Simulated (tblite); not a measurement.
# How the settings of tblite move a run on TlAgS₂

Simulated with tblite 0.8.0. This is a test of settings. The cell was built from a prototype and was relaxed with r2SCAN in plane waves (unnamed code). It may be hypothetical. All runs are without spin polarisation.

The symmetry is R3m (No. 160, trigonal); conventional cell a = 4.198 Å, c = 20.342 Å, 25.87 Å³ an atom. Ag is surrounded by 4 S at 2.49–2.63 Å; Tl is surrounded by 4 S at 2.49–2.66 Å; S is surrounded by 1 Tl at 2.49 Å and 3 Ag at 2.49 Å; S is surrounded by 1 Ag at 2.63 Å and 3 Tl at 2.66 Å.

The base run uses GFN2-xTB on a cluster of 108 atoms.

```python
import json
from ase import Atoms
from ase.build import make_supercell
from ase.units import Bohr, GPa, Hartree
from tblite.interface import Calculator

atoms = Atoms(['Ag', 'Tl', 'S', 'S'],
              cell=[[2.098895, 1.211798, 6.78063], [-2.098895, 1.211798, 6.78063], [-0.0, -2.423595, 6.78063]],
              scaled_positions=[[1.008335, 0.008335, 0.008335], [0.492307, 0.492307, 0.492307], [0.370097, 0.370097, 0.370097], [0.87926, 0.87926, 0.87926]],
              pbc=True)
cluster = make_supercell(atoms, [[0, 3, -3], [3, -3, 0], [-1, -1, -1]])
calc = Calculator('GFN2-xTB', cluster.numbers, cluster.positions / Bohr, lattice=cluster.cell[:] / Bohr, periodic=cluster.pbc)
calc.set('temperature', 0.02 / Hartree)
calc.set('max-iter', 150)
res = calc.singlepoint()
levels = res.get('orbital-energies') * Hartree
nv = round(res.get('orbital-occupations').sum() / 2)
cells = len(cluster) // len(atoms)
out = {'energy_per_cell': res.get('energy') * Hartree / cells, 'homo': levels[nv - 1], 'lumo': levels[nv],
       'stress': (-res.get('virial') * Hartree / cluster.get_volume() / GPa).tolist(), 'charges': res.get('charges')[:len(atoms)].tolist(), 'electrons': 2 * nv / cells}
json.dump(out, open('results.json', 'w'))
for key, value in out.items():
    print(key, value)
```

Command: `python run.py`. It took 17 s on 1 thread of Arm Neoverse V2, on a shared host, peak memory 0.19 GiB.

It converged with no gap at the points read and a pressure of 4.24 GPa (positive in compression). xTB was fitted to molecules, so gaps, charges and pressures of solids can be far off.

Each further run moved one setting: temperature (electronic temperature in eV); method (Hamiltonian); max-iter (limit on cycles); cluster (size of the cluster in conventional cells). Changes are from the base run, which isn't itself converged in every setting; energies of another Hamiltonian, functional, basis or charge aren't compared, and those at a high electronic temperature are mostly its entropy term.

```
                          setting   how it ended  gap change (eV)  energy change (meV/atom)  pressure change (GPa)  time (s)
                temperature = 0.1      converged             0.00                      -7.9                  -0.01        12
               method = IPEA1-xTB      converged             0.00                         –                  -1.53       4.8
              temperature = 0.001  not converged                –                         –                      –        39
   max-iter = 2 (poor on purpose)  not converged                –                         –                      –       5.7
cluster = 1x1x1 (poor on purpose)  not converged                –                         –                      –       1.4
```

With temperature = 0.001 the cycle ended unconverged. With max-iter = 2 the cycle ended unconverged. With cluster = 1x1x1 the cycle ended unconverged.

The end of the log, shortened, for temperature = 0.001:

```
    142     -328.3213630543   9.1077093E-03   4.1040517E-03
    143     -328.3250640428  -3.7009885E-03   3.3620635E-03
    144     -328.3242504602   8.1358260E-04   3.0734982E-03
    145     -328.2968501641   2.7400296E-02   6.8284289E-03
    146     -328.3116898604  -1.4839696E-02   4.7732764E-03
    147     -328.3069875977   4.7022627E-03   5.7394627E-03
    148     -328.3257333676  -1.8745770E-02   2.9333652E-03
    149     -328.3228628145   2.8705530E-03   3.2132268E-03
    150     -328.2991469254   2.3715889E-02   6.4706437E-03
------------------------------------------------------------
 total:                                  38.733 sec
tblite.exceptions.TBLiteRuntimeError: SCF not converged in 150 cycles
```

Spin-orbit coupling is left out; in compounds of Pb, Bi, Tl or Hg it can lower a gap by up to about 1 eV, split its edges or invert the bands.
